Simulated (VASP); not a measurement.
Input of a VASP 6.6.1 run:

Contents of INCAR:

```
SYSTEM = GaN
PREC = Accurate
ENCUT = 520
EDIFF = 1E-6
ISMEAR = 0
SIGMA = 0.1
LREAL = .False.
LASPH = .True.
NELM = 100
ALGO = Normal
ISIF = 2
LWAVE = .False.
LCHARG = .True.
LDIPOL = .True.
IDIPOL = 3
DIPOL = 0.5 0.5 0.500
GGA = PE
IVDW = 12
LELF = .True.
LVHAR = .True.
LVACPOTAV = .True.
NBANDS = 16
```

Contents of KPOINTS:

```
regular mesh
0
Gamma
  9 9 1
  0 0 0
```

Contents of POSCAR:

```
GaN
1.0
    3.2066588448      0.0000000000      0.0000000000
   -1.6033294224      2.7770480208      0.0000000000
    0.0000000000      0.0000000000     28.0000000000
Ga N
1 1
Direct
    0.3333333333      0.6666666667      0.4999999975
    0.6666666667      0.3333333333      0.5000000025
```

Potentials or basis: VASP PAW PBE potentials, release 64 (Ga_d, N).

The run is started by

```sh
$ cat potpaw_PBE.64/Ga_d/POTCAR potpaw_PBE.64/N/POTCAR > POTCAR
$ mpirun -np 1 vasp_std > vasp.out
```

Question: Estimate the dispersion energy per atom.

Answer: -0.089 eV.

Question: Estimate the ionisation potential of the upper face.

Answer: 5.30 eV.

Question: Estimate the band gap on the k mesh.

Answer: 2.19 eV, indirect (least direct gap 2.48 eV).

A hybrid or GW would open this gap; PBE tends to underestimate it.

The PBE+D3(BJ) single point behind this (2 atoms in its input) needed 68 s (wall time) on one MPI rank of Intel Xeon Platinum 8488C (Sapphire Rapids). The host was shared with other jobs, which can slow a run.
